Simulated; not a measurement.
Computed with DFT PBE, scalar-relativistic, plane waves, PAW. All cells share a 420 eV cutoff and Γ-centred k meshes spaced about 0.3 Å⁻¹ or finer (0.25 for metals, 2π included). No spin polarisation.

A search over trial structures of Si2Sn gave this relaxed cell.

```cif
data_structure
_symmetry_space_group_name_H-M 'P 1'
_symmetry_Int_Tables_number 1
_cell_length_a 7.1782
_cell_length_b 7.1782
_cell_length_c 7.1782
_cell_angle_alpha 147.044
_cell_angle_beta 59.723
_cell_angle_gamma 131.689
_cell_volume 148.92
loop_
_atom_site_label
_atom_site_type_symbol
_atom_site_fract_x
_atom_site_fract_y
_atom_site_fract_z
_atom_site_occupancy
Si1 Si 0.79187 0.36073 0.43115 1
Si2 Si 0.20813 0.63927 0.56885 1
Si3 Si 0.42958 0.36073 0.06885 1
Si4 Si 0.57042 0.63927 0.93115 1
Sn1 Sn 0.16234 0.41234 0.75000 1
Sn2 Sn 0.83766 0.58766 0.25000 1
```

Question: Does it survive phonon and random-displacement tests?

Answer: As far as tested, yes. The phonons on a 2×2×2 q mesh of the computed 6-atom cell show no imaginary mode. (Phonon run: 10×10×10 k mesh, Gaussian smearing of 0.10 eV.) After random moves of the atoms it relaxes back. The optical modes at Γ run from 38 to 465 cm⁻¹. Si has 3 Si at 2.37–2.42 Å and 1 Sn at 2.62 Å; Sn is surrounded by 2 Si at 2.62 Å and 2 Sn at 2.79 Å. The phonon run warned that its eigensolver hadn't fully converged.

Phonons of metals hang on the k mesh and the smearing.

Wall-clock times, where recorded: PBE cell relaxation (6 atoms), 2.6 min on one thread; PBE phonon run, 20 min on 3 threads. They ran on Intel Xeon Platinum 8488C (Sapphire Rapids). Launch command of the longer: `dft run input.yaml --threads 3 --pin off --max-ram 7680MiB --backend cpu --events-out ev --progress --plain --runs-dir out`. Each time covers all that its run computed. The hosts were shared, and the program was a development build.
